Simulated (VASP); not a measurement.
# SiH₄Se: constrained RPA: how the levels kept from screening move one pair's Coulomb integrals

SiH₄Se, molecule in box, 6 atoms in the cell. PBE, constrained RPA for the effective Coulomb interaction; PAW potentials Si_GW, Se_GW, H_GW (PBE set).

Room added around the molecule (Å): 8; Target states: HOMO and LUMO; Empty bands asked for: 382; Cutoff of the response function (eV): 80.

## Input

INCAR.step1:
```
SYSTEM = SiH4Se
ENCUT    = 420            ! plane-wave cutoff, eV
PREC     = Accurate       ! precision mode
ISMEAR   = -1             ! smearing method
SIGMA    = 0.02           ! smearing width, eV
LASPH    = .TRUE.         ! aspherical terms in the spheres
EDIFF    = 1E-7           ! SCF threshold, eV
GGA      = PE             ! functional
ALGO     = Normal         ! electronic algorithm
NELM     = 150            ! most SCF steps
LWAVE    = .TRUE.         ! write WAVECAR
LCHARG   = .FALSE.        ! write CHGCAR
```

INCAR.step2, as INCAR.step1 but for:
```
- NELM = 150
+ NELM = 40
+ NELMIN = 12
+ NBANDS = 389
+ LOPTICS = .TRUE.
```

INCAR.step3:
```
SYSTEM = SiH4Se
ENCUT    = 420            ! plane-wave cutoff, eV
PREC     = Accurate       ! precision mode
ISMEAR   = -1             ! smearing method
SIGMA    = 0.02           ! smearing width, eV
LASPH    = .TRUE.         ! aspherical terms in the spheres
GGA      = PE             ! functional
ALGO     = CRPA           ! electronic algorithm
NBANDS   = 392            ! bands
ENCUTGW  = 80             ! cutoff of the response function
PRECFOCK = Fast         
LOCALIZED_BASIS= BLOCH        
LWAVE    = .FALSE.        ! write WAVECAR
LCHARG   = .FALSE.        ! write CHGCAR
NTARGET_STATES= 7 8           
```

INCAR.step4, as INCAR.step3 but for:
```
+ NCRPA_BANDS = 7 8
```

INCAR.step5 to INCAR.step6 change the same tag again: NCRPA_BANDS = 6 7 8 9, 5 6 7 8 9 10.

KPOINTS:
```
k-points
0
Gamma
  1 1 1
```

POSCAR:
```
SiH4Se
1.0
   10.5000000000      0.0000000000      0.0000000000
    0.0000000000     10.8700000000      0.0000000000
    0.0000000000      0.0000000000     11.1400000000
Si Se H
1 1 4
Direct
    0.5103523800      0.4990938400      0.4522980200
    0.6192476200      0.4974747000      0.6292728900
    0.3807523800      0.5514121400      0.4671903000
    0.5015714200      0.3679898800      0.4164991000
    0.5793619000      0.5701425900      0.3589676900
    0.6146666700      0.6320101200      0.6410323100
```

Commands (each step's output is kept before the next begins):
```
cat potpaw_PBE.64/Si_GW/POTCAR potpaw_PBE.64/Se_GW/POTCAR potpaw_PBE.64/H_GW/POTCAR > POTCAR
cp INCAR.step1 INCAR
mpirun -np 4 vasp_std > vasp.out
cp INCAR.step2 INCAR
mpirun -np 4 vasp_std > vasp.out
cp INCAR.step3 INCAR
mpirun -np 4 vasp_std > vasp.out
rm WFULL*.tmp
cp INCAR.step4 INCAR
mpirun -np 4 vasp_std > vasp.out
rm WFULL*.tmp
cp INCAR.step5 INCAR
mpirun -np 4 vasp_std > vasp.out
rm WFULL*.tmp
cp INCAR.step6 INCAR
mpirun -np 4 vasp_std > vasp.out
```

## Result

- Smallest screened Coulomb mean in the table (eV): 5.79
- Largest (eV): 5.89

The same integrals with different levels kept from screening:

| Transitions left out of the screening | Number of target states | Screened Coulomb mean (eV) | Screened exchange between states (eV) | Bare exchange between states (eV) |
|---|---|---|---|---|
| nothing | 2 | 5.79 | 0.12 | 0.17 |
| HOMO and LUMO (bands 7 to 8) | 2 | 5.79 | 0.13 | 0.17 |
| HOMO-1 to LUMO+1 (bands 6 to 9) | 2 | 5.87 | 0.13 | 0.17 |
| HOMO-2 to LUMO+2 (bands 5 to 10) | 2 | 5.89 | 0.14 | 0.17 |

Target levels:

| Band | Energy (eV) | Occupation |
|---|---|---|
| 7 | -5.60 | 1.00 |
| 8 | -0.93 | 0.00 |

VASP 6.6.1 took 159 s on 4 cores (Intel Xeon Platinum 8488C (Sapphire Rapids)), a shared host.
